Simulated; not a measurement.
Level of theory: DFT PBE, scalar-relativistic, plane waves, PAW. Settings: cutoff 420 eV, Γ-centred meshes spaced at most about 0.3 Å⁻¹, and about 0.25 Å⁻¹ or finer for metals (2π included), Gaussian smearing. No spin polarisation.

All energies are static (0 K, no zero-point motion).

Compare these two cells of Ca4YB4, each relaxed at this level.

1.

```cif
data_structure
_symmetry_space_group_name_H-M 'C2/m'
_symmetry_Int_Tables_number 12
_cell_length_a 11.0832
_cell_length_b 5.2416
_cell_length_c 6.5028
_cell_angle_alpha 90.000
_cell_angle_beta 98.911
_cell_angle_gamma 90.000
_cell_volume 373.21
loop_
_atom_site_label
_atom_site_type_symbol
_atom_site_symmetry_multiplicity
_atom_site_Wyckoff_symbol
_atom_site_fract_x
_atom_site_fract_y
_atom_site_fract_z
_atom_site_occupancy
Ca1 Ca 4 i 0.84917 0.50000 0.19603 1
Ca2 Ca 4 i 0.83733 0.50000 0.73874 1
Y1 Y 2 c 0.00000 0.00000 0.50000 1
B1 B 4 i 0.88034 0.00000 0.07155 1
B2 B 4 g 0.00000 0.84153 0.00000 1
```

2.

```cif
data_structure
_symmetry_space_group_name_H-M 'P-4m2'
_symmetry_Int_Tables_number 115
_cell_length_a 3.5910
_cell_length_b 3.5910
_cell_length_c 17.1861
_cell_angle_alpha 90.000
_cell_angle_beta 90.000
_cell_angle_gamma 90.000
_cell_volume 221.62
loop_
_atom_site_label
_atom_site_type_symbol
_atom_site_symmetry_multiplicity
_atom_site_Wyckoff_symbol
_atom_site_fract_x
_atom_site_fract_y
_atom_site_fract_z
_atom_site_occupancy
Ca1 Ca 2 g 0.00000 0.50000 0.87054 1
Ca2 Ca 2 f 0.50000 0.50000 0.33576 1
Y1 Y 1 d 0.00000 0.00000 0.50000 1
B1 B 4 k 0.23476 0.50000 0.03085 1
```

Task: Which would you expect to be lower, and how large is the difference?

Result: Cell 1 is lower, by 137 meV/atom. Cell 1 has space group C2/m (No. 12), 20.7 Å³/atom and no gap on its mesh; cell 2 has space group P-4m2 (No. 115), 24.6 Å³/atom and no gap. Counting B atoms around Ca and Y (those within 1.25 times the shortest such distance or 1.15 times the sum of covalent radii, 1.27 where that leaves under three; a plus sign parts nearer from farther groups; the shortest distance is added where it exceeds 1.18 times the sum of covalent radii; a slash parts the counts of unlike sites), cell 1 has Ca 3+2/5, Y 2+4 and cell 2 has Ca 6/2+8 from 5.3 Å, Y 0. Cell 1 holds B–B units of three or more atoms (shortest 1.66 Å); cell 2 holds B–B nets (shortest 1.69 Å). The denser one is the lower, and pressure would at first widen the difference. Even the lower one lies +0.07 eV/atom against the reference forms of the elements (uncorrected), so neither is stable at this level. In cell 1, Ca on its first site is surrounded by 5 B at 2.78–2.88 Å, 1 Ca at 2.96 Å, 4 Ca at 3.40–3.55 Å and 2 Y at 3.54 Å; Y has 2 B at 2.89 Å, 4 B at 3.36 Å and 10 Ca at 3.54–3.82 Å; around B on a site of symmetry m lie 2 B at 1.69 Å, 4 Ca at 2.78–2.87 Å and 1 Y at 2.89 Å; 2 more sites not described. In cell 2, Ca on its first site has 4 B at 2.65 Å, 2 B at 2.88 Å, 4 Ca at 3.59 Å, 4 B at 3.61 Å, 2 B at 3.89 Å and 2 Ca at 3.97 Å; Y is surrounded by 4 Y at 3.59 Å and 8 Ca at 3.80 Å; B is surrounded by 3 B at 1.69–1.71 Å, 1 B at 1.90 Å, 2 Ca at 2.65 Å and 1 Ca at 2.88 Å; 1 more site not described. Origin: cell 1, invented, then shaken at random and relaxed again; cell 2, invented.

Cells relaxed within their symmetry can be saddle points.
